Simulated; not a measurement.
The calculation used an electronic-structure code, DFT PBE, scalar-relativistic, plane waves, PAW. Settings: cutoff 420 eV, Γ-centred meshes spaced at most about 0.3 Å⁻¹, and about 0.25 Å⁻¹ or finer for metals (2π included), Gaussian smearing. No spin polarisation.

All energies are static (0 K, no zero-point motion).

Problem. Which of these relaxed structures of GeSb₂Te₄ is the lowest in energy?
A.

```
CELL_PARAMETERS angstrom
2.15413 1.24369 14.09883
-2.15413 1.24369 14.09883
0.00000 -2.48737 14.09883
ATOMIC_POSITIONS crystal
Ge 0.00000 0.00000 0.00000
Sb 0.42139 0.42139 0.42139
Sb 0.57861 0.57861 0.57861
Te 0.12840 0.12840 0.12840
Te 0.29317 0.29317 0.29317
Te 0.70683 0.70683 0.70683
Te 0.87160 0.87160 0.87160
```

B.

```
CELL_PARAMETERS angstrom
-3.05807 3.05807 6.06832
3.05807 -3.05807 6.06832
3.05807 3.05807 -6.06832
ATOMIC_POSITIONS crystal
Ge 0.00000 0.00000 0.00000
Sb 0.50000 0.50000 0.00000
Sb 0.25000 0.75000 0.50000
Te 0.50381 0.00381 0.50000
Te 0.24613 0.24613 0.00000
Te 0.99619 0.49619 0.50000
Te 0.75387 0.75387 0.00000
```

Solution. A. The other, B, lies 110 meV/atom higher. Forms: A R-3m; B I-4m2. Counting all near atoms (for each partner element, those within 1.25 times its shortest distance or 1.15 times the sum of covalent radii, where it is the nearest in units of that sum or under 1.3; a slash parts the counts of unlike sites): A has Ge 6, Sb 6, Te 3/6; B has Ge 6, Sb 6, Te 4/5. Origin: A, invented; B, reached from a Materials Project cell.

No dispersion correction is applied, so the spacing and binding between layers, chains or molecules are poorly described (R-3m), and this can change margins and order among such cells. These runs have no spin–orbit coupling, which can matter for Sb and Te. Cells relaxed within their symmetry can be saddle points. Some candidate types were left out of the draw beforehand, so a known form may be missing.
